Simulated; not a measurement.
Theory: DFT PBE, scalar-relativistic, plane waves, PAW. All cells share a 420 eV cutoff and Γ-centred k meshes spaced at most about 0.3 Å⁻¹ (about 0.25 or finer for metals, 2π included). Cells run with spin keep no moment; the others have no spin polarisation.

All energies are static (0 K, no zero-point motion).

Question: Which of these relaxed structures of IrF is the lowest in energy?
1.

Space group P4/mmm (No. 123). a = 2.530 Å, b = 2.530 Å, c = 4.035 Å, α = 90.00°, β = 90.00°, γ = 90.00°
| atom | site | symmetry | x | y | z |
| --- | --- | --- | --- | --- | --- |
| Ir | 1d | 4/mmm | 0.5000 | 0.5000 | 0.5000 |
| F | 1a | 4/mmm | 0.0000 | 0.0000 | 0.0000 |

2.

Space group P6/mmm (No. 191). a = 2.706 Å, b = 2.706 Å, c = 4.026 Å, α = 90.00°, β = 90.00°, γ = 120.00°
```csv
atom,site,symmetry,x,y,z
Ir,1b,6/mmm,0.0000,0.0000,0.5000
F,1a,6/mmm,0.0000,0.0000,0.0000
```

Answer: 2. The other, cell 1, lies 0.97 eV/atom higher. Counting F atoms around Ir (those within 1.25 times the shortest such distance or 1.15 times the sum of covalent radii; the shortest distance is added where it is long for a bond): cell 2 has Ir 2; cell 1 has Ir 8 from 2.7 Å. Both come from invented guesses.

These runs have no spin–orbit coupling, which can matter for Ir. Cells relaxed within their symmetry can be saddle points. Some candidate types were left out of the draw beforehand, so a known form may be missing.
